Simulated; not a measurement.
Energy, volume and coordination in Be3CdO4

All numbers below come from DFT PBE, scalar-relativistic, plane waves, PAW. Settings: cutoff 420 eV, Γ-centred meshes spaced at most about 0.3 Å⁻¹ (2π included), Gaussian smearing. No spin polarisation.

All energies are static (0 K, no zero-point motion). Rows are sorted by volume; energies count from the lowest form computed. Coordination counts O atoms around Be and Cd (those within 1.25 times the shortest such distance or 1.15 times the sum of covalent radii; a plus sign parts nearer from farther groups; a slash parts the counts of unlike sites). The table shows 5 of 7 forms computed.

```
row    form    source  atoms      coordination  V (Å³/atom)  gap on mesh (eV)  ΔE (meV/atom)
  1   P-4m2  invented      8        Be 4, Cd 4          8.9              1.80              ?
  2  Pmn2_1  invented     16  Be 3+1/4, Cd 4+1          9.0              2.73             26
  3    Ama2  invented     16      Be 3/4, Cd 6          9.7              2.03              0
  4      Pm  invented      8    Be 3/4, Cd 4+1          9.7              1.67             99
  5      R3  invented      8        Be 3, Cd 6         11.8              2.27            122
```

The cell of row 1:

```
Be Cd O
1.0
     2.85670    0.00000    0.00000
     0.00000    2.85670    0.00000
     0.00000    0.00000    8.70016
Be Cd O
3 1 4
Direct
  0.50000 0.50000 0.70902
  0.00000 0.00000 0.50000
  0.50000 0.50000 0.29098
  0.00000 0.00000 0.00000
  0.00000 0.50000 0.60413
  0.50000 0.00000 0.81050
  0.50000 0.00000 0.39587
  0.00000 0.50000 0.18950
```

**Question.** Estimate the missing energy, and say where the row ranks.

**Answer.** 51 meV/atom, which puts it above row 2 and below row 4. Counting O atoms around Be and Cd, row 1 has Be 4, Cd 4 and the lowest form (row 3) has Be 3/4, Cd 6.

An observed structure of this formula, if there is one, may be missing.

Kohn–Sham gaps at this level usually fall short of measured ones. Cells relaxed within their symmetry can be saddle points. Some structure types and database cells were kept out of the candidates from the start, so a known form may be missing.
